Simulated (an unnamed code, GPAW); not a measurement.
## Geometry or basis: what sets the conductance of heptane-1,7-dithiol between two Cu chains

Wanted: T(E) of heptane-1,7-dithiol between two Cu chains at a relaxed geometry in two programs, beside the unrelaxed structure.

Method: unnamed-code plane waves; relaxation of the junction with the lead ends held, in the first sound run; inputs show where later runs differ, in GPAW 26.7.0 and the unnamed code.

Most raw output is cut from this account.

## Step 1: Set-up

The cell holds 35 atoms: 12 Cu, 2 S, 14 H and 7 C. Its edges and angles: a = 10.802 Å, b = 11.960 Å, c = 36.991 Å, α = 90.0°, β = 90.0°, γ = 90.0°. Regions: left lead, 6 atoms (6 Cu); channel, 23 atoms (2 S, 14 H and 7 C); right lead, 6 atoms (6 Cu). Vacuum lies along a and b. The structure is stacked along c, and the current runs across the ab planes.

## Step 2: Relaxing the atoms

Transmission follows bond lengths closely, so the atoms between the held lead ends are relaxed first, from a slightly shaken start that lets symmetry break.

Input file input.yaml:

```yaml
crystal:
  lattice:
    - [10.802061261, 0.0, 0.0]
    - [0.0, 11.9595180313, 0.0]
    - [0.0, 0.0, 36.99103003]
  atoms:
    - { symbol: Cu, position: [0.5, 0.5, 0.0310886179] }
    - { symbol: Cu, position: [0.5, 0.5, 0.0932658538] }
    - { symbol: Cu, position: [0.5, 0.5, 0.1554430897] }
    - { symbol: Cu, position: [0.5, 0.5, 0.2176203256] }
    - { symbol: Cu, position: [0.4968389987, 0.5019345747, 0.2807302914] }
    - { symbol: Cu, position: [0.5020426496, 0.503632165, 0.3419774807] }
    - { symbol: S, position: [0.3250238667, 0.4118403445, 0.3667736282] }
    - { symbol: H, position: [0.4556033171, 0.2708965058, 0.3934489342] }
[... 23 atom lines left out ...]
    - { symbol: Cu, position: [0.5, 0.5, 0.7823796744] }
    - { symbol: Cu, position: [0.5, 0.5, 0.8445569103] }
    - { symbol: Cu, position: [0.5, 0.5, 0.9067341462] }
    - { symbol: Cu, position: [0.5, 0.5, 0.9689113821] }
kpoints:
  mp_grid: { grid: [1, 1, 2] }
hamiltonian:
  xc: pbe
scf:
  occupations: { method: fermi_dirac, width: 0.1 }
relax:
  f_tol: 0.03
  max_steps: 80
  constraints: [{ sites: [0, 1, 2, 3, 31, 32, 33, 34] }]
```

On the command line:

```console
$ dft run input.yaml --threads 4 --pin off --max-ram 8192MiB --backend cpu --events-out ev --progress --plain --runs-dir out
```

Elapsed: 40 min, on 4 threads of Arm Neoverse N1, shared host; peak memory 5 GiB; 2.6 h of CPU time.

Relaxation path (22 of 35):

| step | energy less that of the first step (eV) | largest force component (eV/Å) |
| --- | --- | --- |
| 1 | 0.0000 | 2.9992 |
| 3 | -1.4013 | 1.1797 |
| 4 | -1.6135 | 0.2604 |
| 6 | -1.8159 | 0.1349 |
| 7 | -1.9067 | 0.0998 |
| 9 | -2.0661 | 0.1260 |
| 11 | -2.1892 | 0.1827 |
| 12 | -2.2333 | 0.2374 |
| 14 | -2.3021 | 0.3369 |
| 16 | -2.3860 | 0.0769 |
| 17 | -2.4145 | 0.0773 |
| 19 | -2.4589 | 0.0602 |
| 20 | -2.4771 | 0.0628 |
| 22 | -2.5073 | 0.1638 |
| 24 | -2.5265 | 0.1245 |
| 25 | -2.5354 | 0.1591 |
| 27 | -2.5517 | 0.1034 |
| 29 | -2.5675 | 0.1177 |
| 30 | -2.5822 | 0.1237 |
| 32 | -2.6106 | 0.1486 |
| 33 | -2.6125 | 0.0882 |
| 35 | -2.6156 | 0.0242 |

The atoms that moved most (Å):

| atom | dx | dy | dz | length |
| --- | --- | --- | --- | --- |
| S7 | 1.792 | 2.141 | -1.091 | 2.998 |
| S29 | -1.638 | 2.276 | -0.331 | 2.824 |
| H10 | 1.260 | 2.029 | -1.374 | 2.755 |
| C9 | 1.225 | 2.011 | -1.046 | 2.577 |
| H8 | 1.345 | 2.036 | -0.737 | 2.548 |
| H13 | 0.838 | 2.007 | -1.244 | 2.506 |
| Cu5 | -1.970 | -0.527 | -1.378 | 2.461 |
| H28 | -1.201 | 2.063 | -0.562 | 2.453 |

Numbers from this step:

```yaml
free_energy: -83266.2771 eV
smearing_term_ts: 0.4916 eV
symmetry_operations: 1
```

The relaxation lowered the energy of the cell by 2.62 eV.

## Step 3: Plane waves, PBE

Plane waves give the reference curve, free of the bias of atom-centred orbitals.

This step: unnamed-code plane waves; Landauer transmission by layers, zero bias (unnamed code).

Input file input.yaml:

```yaml
crystal:
  lattice:
    - [10.802061261, 0.0, 0.0]
    - [0.0, 11.9595180313, 0.0]
    - [0.0, 0.0, 36.99103003]
  atoms:
    - { symbol: Cu, position: [0.5, 0.5, 0.0310886179] }
    - { symbol: Cu, position: [0.5, 0.5, 0.0932658538] }
    - { symbol: Cu, position: [0.5, 0.5, 0.1554430897] }
    - { symbol: Cu, position: [0.5, 0.5, 0.2176203256] }
    - { symbol: Cu, position: [0.3145048314, 0.4578279763, 0.2434746947] }
    - { symbol: Cu, position: [0.4585957195, 0.5138141304, 0.2862717125] }
    - { symbol: S, position: [0.4909193384, 0.5908948117, 0.3372839219] }
    - { symbol: H, position: [0.5800747227, 0.4411003916, 0.3735246654] }
[... 23 atom lines left out ...]
    - { symbol: Cu, position: [0.5, 0.5, 0.7823796744] }
    - { symbol: Cu, position: [0.5, 0.5, 0.8445569103] }
    - { symbol: Cu, position: [0.5, 0.5, 0.9067341462] }
    - { symbol: Cu, position: [0.5, 0.5, 0.9689113821] }
kpoints:
  mp_grid: { grid: [1, 1, 2] }
hamiltonian:
  xc: pbe
scf:
  occupations: { method: fermi_dirac, width: 0.1 }
output:
  transmission:
    leads: [[0, 1]]
    e_range: [-2, 2]
    de: 0.025
    kmesh: [1, 1]
    reduced_basis: true
  write_potential: true
  write_density: true
  volumetric_format: npy
```

It took 5.6 h on 4 threads; peak memory 7.1 GiB.

Numbers from this step:

```yaml
free_energy: -83266.2770 eV
lead_level: 0 eV from the Fermi level
transmission_at_the_fermi_level_one_spin: 4.29e-4
open_channels_of_the_lead_at_the_fermi_level_one_spin: 1
step_of_the_potential_along_the_lead: 33.6 meV
offset_of_the_lead: 0 Å
filling_of_the_lead_less_its_bulk_value_in_size: 145.6 meV
conductance: 4.32e-4 G₀
```

One spin. Transmission, zone mean against energy, zero at the Fermi level:

| energy (eV) | transmission, zone mean |
| --- | --- |
| -2.000 | 1.1e-5 |
| -1.900 | 9.6e-4 |
| -1.800 | 0.00111 |
| -1.700 | 0.0470 |
| -1.650 | 0.0786 |
| -1.600 | 0.00540 |
| -1.500 | 0.00886 |
| -1.400 | 0.0224 |
| -1.325 | 0.0980 |
| -1.300 | 0.00792 |
| -1.200 | 0.00481 |
| -1.100 | 0.00161 |
| -1.000 | 7.6e-4 |
| -0.900 | 0.00159 |
| -0.800 | 0.0116 |
| -0.750 | 0.0253 |
| -0.700 | 0.0156 |
| -0.600 | 0.00516 |
| -0.500 | 0.00204 |
| -0.400 | 0.00109 |
| -0.300 | 4.1e-4 |
| -0.200 | 0.00114 |
| -0.100 | 5.9e-4 |
| 0.000 | 4.3e-4 |
| 0.100 | 3.0e-4 |
| 0.200 | 2.0e-4 |
| 0.300 | 1.4e-4 |
| 0.400 | 9.2e-5 |
| 0.500 | 5.9e-5 |
| 0.600 | 3.6e-5 |
| 0.700 | 1.9e-5 |
| 0.800 | 8.1e-6 |
| 0.900 | 1.6e-6 |
| 1.000 | 1.9e-7 |
| 1.100 | 6.0e-6 |
| 1.200 | 2.5e-5 |
| 1.300 | 7.2e-5 |
| 1.400 | 1.7e-4 |
| 1.500 | 2.9e-4 |
| 1.600 | 3.3e-4 |
| 1.700 | 2.8e-4 |
| 1.800 | 2.2e-4 |
| 1.900 | 1.8e-4 |
| 2.000 | 1.6e-4 |

One spin. Table of open channels, zone mean by energy, zero at the Fermi level:

energy (eV), open channels, zone mean and a bar from the least value:
```
   -2.000       1.00 
   -1.900       1.00 
   -1.800       3.00 ############
   -1.700       3.00 ############
   -1.600       3.00 ############
   -1.500       3.00 ############
   -1.400       3.00 ############
   -1.300       3.00 ############
   -1.200       3.00 ############
   -1.100       4.00 ##################
   -1.000       4.00 ##################
   -0.900       6.00 ##############################
   -0.800       6.00 ##############################
   -0.700       6.00 ##############################
   -0.600       6.00 ##############################
   -0.500       4.00 ##################
   -0.400       4.00 ##################
   -0.300       4.00 ##################
   -0.200       3.00 ############
   -0.100       1.00 
    0.000       1.00 
    0.100       1.00 
    0.200       1.00 
    0.300       1.00 
    0.400       1.00 
    0.500       1.00 
    0.600       1.00 
    0.700       1.00 
    0.800       1.00 
    0.900       1.00 
    1.000       1.00 
    1.100       1.00 
    1.200       1.00 
    1.300       1.00 
    1.400       1.00 
    1.500       1.00 
    1.600       1.00 
    1.700       1.00 
    1.800       1.00 
    1.900       1.00 
    2.000       1.00
```

Crystal 0, spin -, k parallel (0, 0); distinct values, listed up to 1.5 1/Å. Im kz of the slowest decaying states against energy, zero at the Fermi level:

| energy (eV) | decay 1 (Å⁻¹) | decay 2 (Å⁻¹) | decay 3 (Å⁻¹) | decay 4 (Å⁻¹) |
| --- | --- | --- | --- | --- |
| -2.000 | 0.333 | 0.334 | 0.667 | 1.11 |
| -1.800 | 0.589 | 1.03 | 1.03 | 1.27 |
| -1.600 | 0.494 | 0.938 | 0.938 | 1.25 |
| -1.400 | 0.370 | 0.815 | 0.815 | 1.23 |
| -1.200 | 0.162 | 0.638 | 0.638 | 1.21 |
| -1.000 | 0.283 | 0.283 | 1.19 | 1.20 |
| -0.800 | 1.18 | 1.19 | 1.22 | 1.30 |
| -0.600 | 1.16 | 1.17 | 1.20 | 1.28 |
| -0.400 | 0.580 | 0.580 | 1.14 | 1.15 |
| -0.200 | 0.144 | 0.786 | 0.786 | 1.12 |
| 0.000 | 0.220 | 0.221 | 0.333 | 0.923 |
| 0.200 | 0.301 | 0.302 | 0.446 | 1.03 |
| 0.400 | 0.352 | 0.352 | 0.531 | 1.07 |
| 0.600 | 0.385 | 0.385 | 0.600 | 1.05 |
| 0.800 | 0.405 | 0.405 | 0.659 | 1.03 |
| 1.000 | 0.416 | 0.416 | 0.710 | 1.000 |
| 1.200 | 0.418 | 0.418 | 0.754 | 0.972 |
| 1.400 | 0.413 | 0.413 | 0.794 | 0.944 |
| 1.600 | 0.401 | 0.401 | 0.830 | 0.915 |
| 1.800 | 0.381 | 0.382 | 0.863 | 0.885 |
| 2.000 | 0.354 | 0.355 | 0.854 | 0.893 |

Crystal 0, spin -, k parallel (0, 0). Re kz of states that move upwards against energy, zero at the Fermi level:

| energy (eV) | channel 1 (Å⁻¹) | channel 2 (Å⁻¹) | channel 3 (Å⁻¹) | channel 4 (Å⁻¹) | channel 5 (Å⁻¹) | channel 6 (Å⁻¹) |
| --- | --- | --- | --- | --- | --- | --- |
| -2.000 | 0.572 | - | - | - | - | - |
| -1.800 | -1.26 | -1.25 | 0.617 | - | - | - |
| -1.600 | -0.989 | -0.989 | 0.662 | - | - | - |
| -1.400 | -0.837 | -0.837 | 0.708 | - | - | - |
| -1.200 | -0.713 | -0.713 | 0.758 | - | - | - |
| -1.000 | -0.601 | -0.601 | 0.295 | 0.814 | - | - |
| -0.800 | -0.494 | -0.494 | 0.447 | 0.619 | 0.619 | 0.883 |
| -0.600 | -0.385 | -0.384 | 0.554 | 0.972 | 1.21 | 1.21 |
| -0.400 | -0.263 | -0.262 | 0.636 | 1.10 | - | - |
| -0.200 | -0.0655 | -0.0639 | 0.699 | - | - | - |
| 0.000 | 0.750 | - | - | - | - | - |
| 0.200 | 0.793 | - | - | - | - | - |
| 0.400 | 0.831 | - | - | - | - | - |
| 0.600 | 0.865 | - | - | - | - | - |
| 0.800 | 0.896 | - | - | - | - | - |
| 1.000 | 0.926 | - | - | - | - | - |
| 1.200 | 0.954 | - | - | - | - | - |
| 1.400 | 0.981 | - | - | - | - | - |
| 1.600 | 1.01 | - | - | - | - | - |
| 1.800 | 1.03 | - | - | - | - | - |
| 2.000 | 1.06 | - | - | - | - | - |

The electrostatic potential energy of an electron (with the applied field's), less the Fermi level, planar mean oscillates, so the rows of the table below give means over windows of 2 Å about each position, cut where the curve ends. Its first 14 maxima inside the range that stand out by 2 % of the span (Å: eV): 2.2: 4.90, 4.6: 4.84, 6.8: 4.67, 9.8: 4.25, 11.5: 4.74, 13.3: 4.54, 14.5: 4.52, 15.8: 4.45, 17.2: 4.46, 18.5: 4.47, 19.7: 4.45, 21.0: 4.58, 22.3: 4.58, 24.0: 4.86. Its first 14 minima: 1.2: 4.13, 3.4: 4.07, 5.8: 3.97, 8.6: 3.43, 10.5: 3.89, 12.6: 4.25, 13.9: 3.86, 15.2: 3.80, 16.6: 3.80, 17.8: 3.78, 19.1: 3.79, 20.3: 3.85, 21.8: 3.91, 23.1: 4.33.

Table of electrostatic potential energy of an electron (with the applied field's), less the Fermi level, planar mean by z; means over each step:

z (Å), electrostatic potential energy of an electron (with the applied field's), less the Fermi level, planar mean (eV) and a bar from the least value:
```
        0       4.61 ##############################
        2       4.57 ############################
        4       4.46 ########################
        6       4.32 ###################
        8       3.84 
       10       3.99 ######
       12       4.44 #######################
       14       4.28 #################
       16       4.09 ##########
       18       4.19 ##############
       20       4.15 ############
       22       4.32 ###################
       24       4.51 ##########################
       26       4.35 ####################
       28       4.32 ###################
       30       4.56 ############################
       32       4.58 #############################
       34       4.54 ###########################
       36       4.47 #########################
```

The valence density, planar mean oscillates, so the rows of the table below give means over windows of 2 Å about each position, cut where the curve ends. Its first 14 maxima inside the range that stand out by 2 % of the span (Å: e/Å³): 1.2: 0.205, 3.4: 0.204, 5.8: 0.207, 8.0: 0.205, 9.0: 0.213, 10.7: 0.201, 13.9: 0.0441, 15.2: 0.0442, 16.4: 0.0436, 17.8: 0.0439, 19.1: 0.0442, 20.3: 0.0438, 21.8: 0.0446, 25.0: 0.207. Its first 14 minima: 2.4: 0.00827, 4.6: 0.00827, 7.0: 0.00854, 8.6: 0.0922, 9.8: 0.0224, 11.5: 0.0170, 14.5: 0.0271, 15.8: 0.0296, 17.2: 0.0286, 18.5: 0.0280, 19.7: 0.0306, 21.0: 0.0261, 24.1: 0.0156, 26.0: 0.0112.

Valence density, planar mean against z; means over each step:

| z (Å) | valence density, planar mean (e/Å³) |
| --- | --- |
| 0 | 0.0459 |
| 2 | 0.0573 |
| 4 | 0.0690 |
| 6 | 0.0722 |
| 8 | 0.108 |
| 10 | 0.104 |
| 12 | 0.0278 |
| 14 | 0.0338 |
| 16 | 0.0373 |
| 18 | 0.0347 |
| 20 | 0.0366 |
| 22 | 0.0338 |
| 24 | 0.0480 |
| 26 | 0.0749 |
| 28 | 0.0799 |
| 30 | 0.0472 |
| 32 | 0.0617 |
| 34 | 0.0706 |
| 36 | 0.0776 |

The largest of the program's own error estimates on the conductance is 34 %. T at the Fermi level is 4.3e-4; the potential still steps by 33.6 meV from one lead period to the next, more than the program accepts for a lead, so the cell is too short for a firm reference, and the program's own error estimates apply.

[end of part 1 of 3]

[Logs are printed without paths, hosts, clocks, repeated set-up lines and the standing remarks that a program may print on its own settings, such as how far it seeks lower states.]

[Hosts, paths, dates, database ids (printed as entryN), source tags and the programs' standing remarks are cut or masked in the printed files.]
